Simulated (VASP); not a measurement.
Runs of VASP 6.6.1 on NiO. It takes space group F-43m (No. 216, cubic). Conventional cell: a = 4.567 Å, b = 4.567 Å, c = 4.567 Å, α = 90.00°, β = 90.00°, γ = 90.00°. Ni (site symmetry -43m) has 4 O at 1.98 Å as nearest neighbours. O (site symmetry -43m) is surrounded by 4 Ni at 1.98 Å. Measurements of this composition are mostly on another form, of space group No. 225.

```tsv
spin	U	fixed moment (μB)	gap on the mesh (eV)	pressure (GPa)	moment (μB)
collinear, zero start	Ni d U = 6 eV	-	none	-30.4	0.00
collinear, random start	Ni d U = 5 eV	-	none	(a)	2.00
collinear, random start	Ni d U = 6 eV	-	none	-30.4	0.00
collinear, ferromagnetic start	Ni d U = 5 eV	-	none	-22.6	2.00
collinear, ferromagnetic start	Ni d U = 5 eV	2	-	-22.6	2.00
collinear, ferromagnetic start	Ni d U = 6 eV	2	-	-23.5	2.00
non-collinear, random start, SOC	Ni d U = 5 eV	-	-	-13.5	1.99
collinear, ferromagnetic start	Ni d U = 6 eV	-	none	-23.5	2.00
```

Alike in all rows: task single point; level LDA+U; potentials or basis VASP PAW LDA potentials, release 64 (Ni, O); cell as given; k mesh 7 × 7 × 7; cutoff (eV) 520; smearing gaussian 0.05 eV.

Fill in the values left out.

(a) -22.5.

Caveats: a cell with one magnetic atom can't hold antiferromagnetic order, which such compounds often take (some runs); the pressure on the cell as given is tens of GPa (some runs); the total moment is fixed, so each spin has its own Fermi level (some runs).

A gap of «none» marks a metal or a gap under the smearing width.

Runs at the PBE level aren't shown here.

Wall-clock times with 2 atoms in the input: LDA+U single point (7 runs), 4.4 to 8.5 s each; LDA+U single point with spin-orbit coupling, 7.6 min. They ran on one MPI rank of Intel Xeon 6975P-C (Granite Rapids). Launch command of the longest: `mpirun -np 1 vasp_ncl > vasp.out`. The times give a sense of scale, and aren't a controlled comparison. The hosts were shared, so the times are rough.
